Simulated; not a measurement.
A free-standing honeycomb monolayer of MgS was relaxed with 4 functionals in a plane-wave code, cell and atoms free, the symmetry of the start kept (meshes: PBE 12×12×1, r2SCAN 6×6×1, PBEsol 6×6×1, LDA 6×6×1). (Calculated; spin-unpolarised; the phase may be known or hypothetical.)

The LDA result:
```
Mg S
1.0
     4.03429    0.00000    0.00000
    -2.01715    3.49380    0.00000
     0.00000    0.00000   24.60000
Mg S
1 1
Direct
  0.33333 0.66667 0.33334
  0.66667 0.33333 0.33332
```
Two periodic directions, a and b.

In-plane lattice: a = 4.034 Å, b = 4.034 Å, γ = 120.0°; thickness between the outer nuclei 0.00 Å. Around Mg lie 3 S at 2.33 Å; around S lie 3 Mg at 2.33 Å.

(1) How does the cell change with r2SCAN?

(2) How does the cell change with PBE?

(3) Held at the r2SCAN cell, what mean stress do LDA and PBE find, and does its sign point to their own minimum?

## Answers

(1) a = 4.077 Å; the area differs by +2.1 % from LDA's. Mg has 3 S at 2.35 Å; S has 3 Mg at 2.35 Å.

(2) a = 4.099 Å; the area differs by +3.2 % from LDA's. Mg has 3 S at 2.37 Å; S has 3 Mg at 2.37 Å.

(3) Yes. LDA -0.74 N/m, and its relaxed area is -2.1 % from r2SCAN's; PBE +0.39 N/m, and its relaxed area is +1.1 % from r2SCAN's. Compression counts positive, so a positive stress asks for a larger cell.

Cost: 6 timed runs behind this (inputs of 2 atoms) took 3.3 to 21 s of wall time each (median 19 s), on 2 threads of AMD EPYC 7R13 (Zen 3), plus one NVIDIA H100 GPU for 4 of the runs. Among them: LDA single point, 3.3 s on 2 threads; PBE relaxation, 21 s on one NVIDIA H100 GPU, with 2 threads. This isn't a like-for-like benchmark. The hosts were shared, and the program was a development build.
